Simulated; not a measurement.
A first try at a table of relaxed lattice constants and trends of a series on the rocksalt structure: KF, KCl, KBr, KI, using the DFT code, driven from Python.

`kf_series.py`
```python
'''A chemical series on the rocksalt structure: relaxed cells and their trends.'''

import warnings

import dft as az
import numpy as np


def rocksalt(first, second, a):
    return (
        az.Lattice.fcc(a)
        .space_group(225)
        .atom(first, (0, 0, 0))
        .atom(second, (0.5, 0.5, 0.5))
        .primitive()
    )


def solve(name, crystal):
    calc = (
        crystal.calculation()
        .functional(az.Functional.PBE)
        .basis(35 * az.Ry)
        .kpoints(spacing=0.3)
        .occupations('gaussian', width=0.01)
        .stress()
        .band_table()
    )
    calc = calc.relax(force_tolerance=0.01, max_steps=30, cell=True)
    return calc.run(threads=1)


def volume_per_atom(outcome):
    return abs(np.linalg.det(outcome.lattice.cell_ang)) / len(outcome.lattice.sites)


def gap_ev(outcome):
    # nan where the run reports no band edges: a metal, overlapping bands, or a gap that is small against the smearing
    edges = outcome.report().get('band_edges_ev')
    return edges[1] - edges[0] if edges else float('nan')


def main() -> None:
    # the lattice constants below are starting guesses
    warnings.simplefilter('ignore', az.DeckWarning)

    phases = {}
    phases['KF'] = rocksalt('K', 'F', 5.34)
    phases['KCl'] = rocksalt('K', 'Cl', 6.27)
    phases['KBr'] = rocksalt('K', 'Br', 6.64)
    phases['KI'] = rocksalt('K', 'I', 7.03)

    done = {}
    for name, crystal in phases.items():
        try:
            done[name] = solve(name, crystal)
        except az.NonConvergedError as error:
            print(name, 'did not converge:', str(error)[:120])

    rows = [(name, (4 * len(o.lattice.sites) * volume_per_atom(o)) ** (1 / 3), volume_per_atom(o), gap_ev(o)) for name, o in done.items()]
    print('| compound | a (A) | V (A^3/atom) | gap on mesh (eV) |')
    print('| --- | --- | --- | --- |')
    for row in rows:
        print(f'| {row[0]} | {row[1]:.3f} | {row[2]:.3f} | {row[3]:.2f} |')


if __name__ == '__main__':
    main()
```

`python kf_series.py` gives:
```text
Traceback (most recent call last):
  File "kf_series.py", line 68, in <module>
    main()
    ~~~~^^
  File "kf_series.py", line 60, in main
    rows = [(name, (4 * len(o.lattice.sites) * volume_per_atom(o)) ** (1 / 3), volume_per_atom(o), gap_ev(o)) for name, o in done.items()]
                                                                                                   ~~~~~~^^^
  File "kf_series.py", line 39, in gap_ev
    edges = outcome.report().get('band_edges_ev')
            ~~~~~~~~~~~~~~^^
TypeError: 'dict' object is not callable
```

Find the fault and give the corrected script.

The fault: report is a dict, not a method. The correction:

```diff
--- before
+++ after
@@ -38,3 +38,3 @@
     # nan where the run reports no band edges: a metal, overlapping bands, or a gap that is small against the smearing
-    edges = outcome.report().get('band_edges_ev')
+    edges = outcome.report.get('band_edges_ev')
     return edges[1] - edges[0] if edges else float('nan')
```

With that change:

`python kf_series.py` gives:
```text
| compound | a (A) | V (A^3/atom) | gap on mesh (eV) |
| --- | --- | --- | --- |
| KF | 5.421 | 19.910 | 5.96 |
| KCl | 6.377 | 32.411 | 5.05 |
| KBr | 6.703 | 37.652 | 4.31 |
| KI | 7.172 | 46.107 | 3.87 |
```

Caveats:
- Semilocal gaps usually lie well under measured ones.
- Levels are Kohn-Sham eigenvalues on this mesh, without spin-orbit coupling.
- The cells are built on a prototype by substitution; a member may or may not take this structure in nature.
- It ran for 24 s on 1 thread of Arm Neoverse V1, on a shared host, peak memory 0.46 GiB.
